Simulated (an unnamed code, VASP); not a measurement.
One calculation of Ga, two programs

```
CELL_PARAMETERS angstrom
2.71648 0.00000 0.00000
0.00000 2.71648 0.00000
0.00000 0.00000 2.71648
ATOMIC_POSITIONS crystal
Ga 0.00000 0.00000 0.00000
```

The cell was built by a generator and needn't be a form met in nature.

Alike in both runs: task relaxation of cell and atoms; functional RPBE; dispersion D4; k mesh 10 × 10 × 10; occupations fermi-dirac, width 0.05 eV; no spin polarisation.

```csv
,VASP,unnamed code
version,VASP 6.6.1,unnamed code
potentials or method,"VASP PAW PBE potentials, release 64 (Ga_d)",unnamed-code PAW
plane-wave cutoff (eV),600,420
valence electrons in the cell,13,13
```

```tsv
	VASP	unnamed code	unnamed code less VASP
gap on the k mesh at the Fermi level, each at its own relaxed structure (eV)	none	none	-
relaxed volume (Å³/atom)	18.35	18.24	-0.114
relaxed cell length with the largest relative difference (Å)	2.638	2.632	-0.0055
energy change over the relaxation (meV/atom)	-28	-30	-1.7
```

A gap of «none» marks a metal or a gap that the smearing closes.

Caveats: pairwise dispersion overbinds metals, which lowers pressure and volume; the PAW data sets were made with another functional, which shifts forces and pressure a little (VASP); the plane-wave basis is chosen anew once the cell has moved, so the energies of steps on either side of that aren't comparable (unnamed code); the PAW data sets come from PBE, with cores solved anew for the run's functional, which leaves a small shift of forces and pressure (unnamed code).

Time and hardware:

|  | VASP | unnamed code |
| --- | --- | --- |
| wall time | not given | 4.3 s |
| run on | 1 core | 2 threads |
| processor | Intel Xeon 6975P-C (Granite Rapids) | Arm Neoverse V1 |
| launch command | `mpirun -np 1 vasp_std > vasp.out` | `dft run input.yaml --threads 2 --pin off --max-ram 5632MiB --backend cpu --events-out ev --progress --plain --runs-dir out` |

Each time is that of a single run on a host shared with other jobs, which can slow it. The unnamed code's time covers its whole relaxation, of 5 steps. The unnamed code was a development build. These times show the scale of the cost.
